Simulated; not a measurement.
## Structure search for Tm₃BF

The calculation used DFT PBE, scalar-relativistic, plane waves, PAW, and for the lanthanide a 4f-in-core norm-conserving potential. All cells share a 690 eV cutoff and Γ-centred k meshes spaced at most about 0.3 Å⁻¹ (about 0.25 or finer for metals, 2π included). No spin polarisation.

The zero of energy is the elements' standard structures at the same level (F₂ as a molecule); no fitted shifts are applied.

Temperature and zero-point effects are left out. Larger cells and other orderings weren't all tried, so the list isn't exhaustive. For metals, differences of a few meV/atom aren't resolved.

Invented guesses were relaxed alike, and ends that match in structure were merged. ΔE counts from the first row. Coordination counts B or Tm atoms around F (for each partner element, those within 1.25 times its shortest distance or 1.15 times the sum of covalent radii, where it is the nearest in units of that sum or under 1.3; the shortest distance is added where it exceeds 1.18 times the sum of covalent radii). The ends were matched against large subsets of the Crystallography Open Database and the Materials Project, so a missing match doesn't prove that a structure is unreported.

```csv
#,reached from,type and space group,atoms,Å³/atom,coordination,ΔE (meV/atom),gap on mesh (eV),in databases
1,"KCrCl3 type (P4mm), changed on relaxing",P4/mmm (No. 123),5,24.4,F 4,0,0.00,no match
2,KCaCl3 type (Pm-3m),"antiperovskite, Pm-3m (No. 221)",5,24.0,F 12 from 3.5 Å,528,0.00,no match
3,random cell,"antiperovskite, Pm-3m (No. 221)",5,18.8,F 6,568,0.00,no match
4,random cell,P6/mmm (No. 191),5,21.7,F 8 from 1.7 Å,1310,0.00,no match
5,random cell,P4/mmm (No. 123),5,27.6,F 2,1316,0.00,no match
```

The lowest: Space group P4/mmm (No. 123), tetragonal, a = 4.920 Å, c = 5.039 Å. Around Tm on a site of symmetry mmm lie 2 B at 2.46 Å and 2 F at 2.46 Å; around Tm on a site of symmetry 4/mmm lie 2 B at 2.52 Å; B has 6 Tm at 2.46–2.52 Å; F is surrounded by 4 Tm at 2.46 Å. Its energy over the elements is −0.83 eV/atom. A negative formation energy is needed for stability but isn't enough: competing phases decide. An observed structure of this formula, if there is one, may be missing.

```cif
data_structure
_symmetry_space_group_name_H-M 'P4/mmm'
_symmetry_Int_Tables_number 123
_cell_length_a 4.9200
_cell_length_b 4.9200
_cell_length_c 5.0394
_cell_angle_alpha 90.000
_cell_angle_beta 90.000
_cell_angle_gamma 90.000
_cell_volume 121.99
loop_
_atom_site_label
_atom_site_type_symbol
_atom_site_symmetry_multiplicity
_atom_site_Wyckoff_symbol
_atom_site_fract_x
_atom_site_fract_y
_atom_site_fract_z
_atom_site_occupancy
Tm1 Tm 2 f 0.50000 0.00000 0.00000 1
Tm2 Tm 1 d 0.50000 0.50000 0.50000 1
B1 B 1 c 0.50000 0.50000 0.00000 1
F1 F 1 a 0.00000 0.00000 0.00000 1
```

The second: Space group Pm-3m (No. 221), cubic, a = 4.932 Å. Around Tm lie 2 B at 2.47 Å, 4 F at 3.49 Å and 8 Tm at 3.49 Å; B is surrounded by 6 Tm at 2.47 Å; F has 12 Tm at 3.49 Å (long against the sum of covalent radii). Counting B or Tm atoms around F, the first has F 4 and the second has F 12 from 3.5 Å. Shaken at random and relaxed again, row 1 came back. Cells without such a test can be saddle points.

Space group Pm-3m (No. 221). a = 4.932 Å, b = 4.932 Å, c = 4.932 Å, α = 90.00°, β = 90.00°, γ = 90.00°
| atom | site | symmetry | x | y | z |
| --- | --- | --- | --- | --- | --- |
| Tm | 3c | 4/mm.m | 0.0000 | 0.5000 | 0.5000 |
| B | 1b | m-3m | 0.5000 | 0.5000 | 0.5000 |
| F | 1a | m-3m | 0.0000 | 0.0000 | 0.0000 |

Some structure types and database cells were kept out of the candidates from the start, so a known form may be missing.

The lanthanide is trivalent by construction, without f bands, f moments or other valences. The reference runs of the other elements, and any phases without the lanthanide, used 420 eV, which shifts energies against them by under 10 meV/atom. The lanthanide's reference is the lowest of its hcp, dhcp and fcc cells.
